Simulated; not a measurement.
Theory: DFT PBE, scalar-relativistic, plane waves, PAW. All cells share a 420 eV cutoff and Γ-centred k meshes spaced at most about 0.3 Å⁻¹ (about 0.25 or finer for metals, 2π included). No spin polarisation.

These are static total energies at zero pressure.

Two forms of HfNb₃O₃ were relaxed alike.

A.

Space group P-6m2 (No. 187). a = 6.160 Å, b = 6.160 Å, c = 2.870 Å, α = 90.00°, β = 90.00°, γ = 120.00°
```
atom  site  symmetry       x       y       z
  Hf    1b      -6m2  0.0000  0.0000  0.5000
  Nb    3j       mm2  0.4880  0.5120  0.0000
   O    3k       mm2  0.8051  0.1949  0.5000
```

B.

Space group Pm-3m (No. 221). a = 4.432 Å, b = 4.432 Å, c = 4.432 Å, α = 90.00°, β = 90.00°, γ = 90.00°
```
atom  site  symmetry       x       y       z
  Hf    1b      m-3m  0.5000  0.5000  0.5000
  Nb    3d    4/mm.m  0.0000  0.5000  0.0000
   O    3c    4/mm.m  0.5000  0.0000  0.5000
```

**Question.** Which form is favoured at zero pressure, and by what margin per atom?

**Answer.** B is lower, by 10 meV/atom. A has space group P-6m2 (No. 187), 13.5 Å³/atom and no gap on its mesh; B has space group Pm-3m (No. 221), 12.4 Å³/atom and no gap. Counting O atoms around Hf and Nb (those within 1.25 times the shortest such distance or 1.15 times the sum of covalent radii), A has Hf 3, Nb 4 and B has Hf 6, Nb 4. The denser one is the lower, and pressure would at first widen the difference. In A, around Hf lie 3 O at 2.08 Å, 2 Hf at 2.87 Å and 12 Nb at 3.40 Å; around Nb lie 4 O at 2.25 Å, 4 Nb at 2.86–2.87 Å, 2 Nb at 3.30 Å and 4 Hf at 3.40 Å; O has 1 Hf at 2.08 Å and 4 Nb at 2.25 Å. In B, Hf is surrounded by 6 O at 2.22 Å and 12 Nb at 3.13 Å; Nb is surrounded by 4 O at 2.22 Å, 4 Hf at 3.13 Å and 8 Nb at 3.13 Å; around O lie 2 Hf at 2.22 Å and 4 Nb at 2.22 Å. Both come from invented guesses. The lowest form computed isn't among them: it has space group Cm (No. 8), 14.8 Å³/atom and lies 9 meV/atom below the best shown.

The k mesh leaves some 4 meV/atom of noise in the energy of each metallic cell. These runs have no spin–orbit coupling, which can matter for Hf. In P-6m2, Pm-3m an odd number of electrons in the primitive cell allows no gap without spin; a larger cell or a magnetic state could open one. A magnetic state wasn't ruled out in cells without spin, among them P-6m2, Pm-3m. Cells relaxed within their symmetry can be saddle points. Some types were kept out of the candidates beforehand, so the set may lack a known form.
